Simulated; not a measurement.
## ZrSi2-type HfSi2

**The experiment.** The Crystallography Open Database holds a cell as deposited of orthorhombic HfSi2 (space group Cmcm), temperature not stated (1969): axes, shortest first, 3.641, 3.672, 14.570 Å, 16.23 Å³/atom.

Level of theory: DFT, PBE, scalar-relativistic, no spin polarisation; plane waves to 420 eV with PAW datasets, Γ-centred 8×8×8 mesh, 0.05 eV Gaussian smearing; PAW files: the program's generated set soft_2.

Space group Cmcm (No. 63). a = 3.672 Å, b = 14.610 Å, c = 3.666 Å, α = 90.00°, β = 90.00°, γ = 90.00°
```
atom  site  symmetry       x       y       z
  Hf    4c       m2m  0.0000  0.3945  0.7500
  Si    4c       m2m  0.0000  0.0541  0.7500
  Si    4c       m2m  0.5000  0.2500  0.7500
```

The start was a prototype's sites filled with these elements; the Crystallography Open Database holds the compound in this structure.

The cell above was scaled in volume, and shape and atoms were relaxed at each volume within its symmetry. Energies are counted from the cell above.

Cell and atoms are those of this level's equilibrium.

```
V (Å³/atom)  ΔE (meV/atom)  P from the stress (GPa)
     15.490          21.33                     7.92
     15.736          11.01                     5.56
     16.064           2.66                     2.64
     16.392           0.00                     0.00
     16.720           2.46                    -2.39
     17.048           9.57                    -4.55
     17.539          28.13                    -7.47
     18.031          55.02                    -9.98
```

Question: Do the energies and the pressures agree? Compare −ΔE/ΔV between neighbouring points (1 meV/Å³ = 0.1602 GPa) with the mean of their pressures.

Answer: 
| interval (Å³/atom) | −ΔE/ΔV (GPa) | mean P (GPa) |
| --- | --- | --- |
| 15.49 to 15.74 | 6.7 | 6.7 |
| 15.74 to 16.06 | 4.1 | 4.1 |
| 16.06 to 16.39 | 1.3 | 1.3 |
| 16.39 to 16.72 | -1.2 | -1.2 |
| 16.72 to 17.05 | -3.5 | -3.5 |
| 17.05 to 17.54 | -6.0 | -6.0 |
| 17.54 to 18.03 | -8.8 | -8.7 |
They differ by 0.04 GPa at most.

Question: What do the two routes give for V0, B0 and B0′?

Answer: A third-order Birch–Murnaghan fit of the energies: V0 = 16.39 Å³/atom, B0 = 125 GPa, B0′ = 3.8. A polynomial of P in ln V, with B = −dP/d ln V at P = 0: V0 = 16.39 Å³/atom, B0 = 126 GPa, B0′ = 3.8.

B0·V0 = 125.5 GPa × 16.39 Å³ = 12.84 eV/atom sets the scale: near the minimum ΔE ≈ ½ B0 V0 x², with x = V/V0 − 1, and a pressure of 1.3 GPa squeezes the volume by about 1 %. At the ends of the curve: x = −5.5 % predicts 19.5 meV/atom and the run gives 21.3; x = +10.0 % predicts 64.0 meV/atom and the run gives 55.0. The curve is steeper than the parabola on the compressed side and flatter on the expanded side: the bulk modulus rises with pressure.

**Against experiment.** PBE gives 3.666, 3.672, 14.610 Å and 16.39 Å³/atom, +1.0 % in volume (+0.3 % in length) from the database's cell. PBE usually overestimates volumes by a few per cent.

Scalar-relativistic only: spin–orbit splittings of the heavy atoms' levels are missing. The run is a metal.

Wall times with 6 atoms in the input, where recorded: PBE fixed-volume relaxation (7 runs), 16 to 23 s each; PBE single point, 28 s. They ran on 4 threads of Intel Xeon 6975P-C (Granite Rapids). Launch command: `dft run input.yaml --threads 4 --pin off --max-ram 7168MiB --backend cpu --events-out ev --progress --plain --runs-dir out`. This isn't a like-for-like benchmark. The hosts were shared, so the times are rough. The program was a development build.
